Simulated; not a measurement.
The calculation used DFT PBE, scalar-relativistic, plane waves, PAW. The screen uses 420 eV, coarse Γ-centred meshes (up to 0.6 Å⁻¹ on the start cell), Gaussian smearing of 0.2 eV, tolerances of 0.08 eV/Å and 0.8 GPa and 16 steps at most, with the symmetry of each start kept. No spin polarisation. Energies are free energies per atom, good to about 0.1 eV/atom between metallic cells, end volumes are rough, and groups of ends are read at 0.1 Å.

Two trial cells of SnW6, not yet relaxed:

A.

```yaml
crystal:
  lattice:
    - [0.00000, 4.10421, 4.10421]
    - [4.10421, 0.00000, 4.10421]
    - [4.10421, 4.10421, 0.00000]
  atoms:
    - { symbol: Sn, position: [0.00000, 0.00000, 0.00000] }
    - { symbol: W, position: [0.50000, 0.50000, 0.00000] }
    - { symbol: W, position: [0.50000, 0.00000, 0.50000] }
    - { symbol: W, position: [0.00000, 0.00000, 0.50000] }
    - { symbol: W, position: [0.00000, 0.50000, 0.00000] }
    - { symbol: W, position: [0.00000, 0.50000, 0.50000] }
    - { symbol: W, position: [0.50000, 0.00000, 0.00000] }
```

B.

```yaml
crystal:
  lattice:
    - [6.17750, 3.56658, 0.95333]
    - [-6.17750, 3.56658, 0.95333]
    - [0.00000, -7.13316, 0.95333]
  atoms:
    - { symbol: Sn, position: [0.00000, 0.00000, 0.00000] }
    - { symbol: W, position: [0.28571, 0.57143, 0.14286] }
    - { symbol: W, position: [0.71429, 0.42857, 0.85714] }
    - { symbol: W, position: [0.57143, 0.14286, 0.28571] }
    - { symbol: W, position: [0.42857, 0.85714, 0.71429] }
    - { symbol: W, position: [0.14286, 0.28571, 0.57143] }
    - { symbol: W, position: [0.85714, 0.71429, 0.42857] }
```

Question: Does the order of the two change on relaxation?

Answer: As given, B is lower by 0.56 eV/atom. Relaxed, B is lower by 0.58 eV/atom, so the order holds. A goes from Fm-3m at 19.8 Å³/atom to Fm-3m at 18.2 Å³/atom and gains 0.08 eV/atom. B goes from R-3 at 18.0 Å³/atom to R-3 at 16.8 Å³/atom and gains 0.10 eV/atom. The closest pair in A goes from Sn–W and W–W at 2.90 Å to Sn–W and W–W at 2.82 Å. The closest pair in B goes from Sn–W, Sn–Sn and W–W at 2.86 Å to W–W at 2.72 Å. At the end: counting all near atoms (those within 1.25 times the shortest distance at each site; a plus sign parts nearer from farther groups), A has Sn 12, W 10 and B has Sn 8+6, W 8+6. The lowest end among all the guesses of this search lies 0.18 eV/atom under the better of the two.

These runs have no spin–orbit coupling, which can matter for W.

Cost: of two of the runs behind this (PBE cell relaxation; inputs of 7 atoms), the shorter needed 24 s of wall time and the longer 1.7 min, on one thread of Arm Neoverse V1. Launch command: `dft run input.yaml --threads 1 --pin off --max-ram 2560MiB --backend cpu --events-out ev --progress --plain --runs-dir out`. The hosts were shared, and the program was a development build.
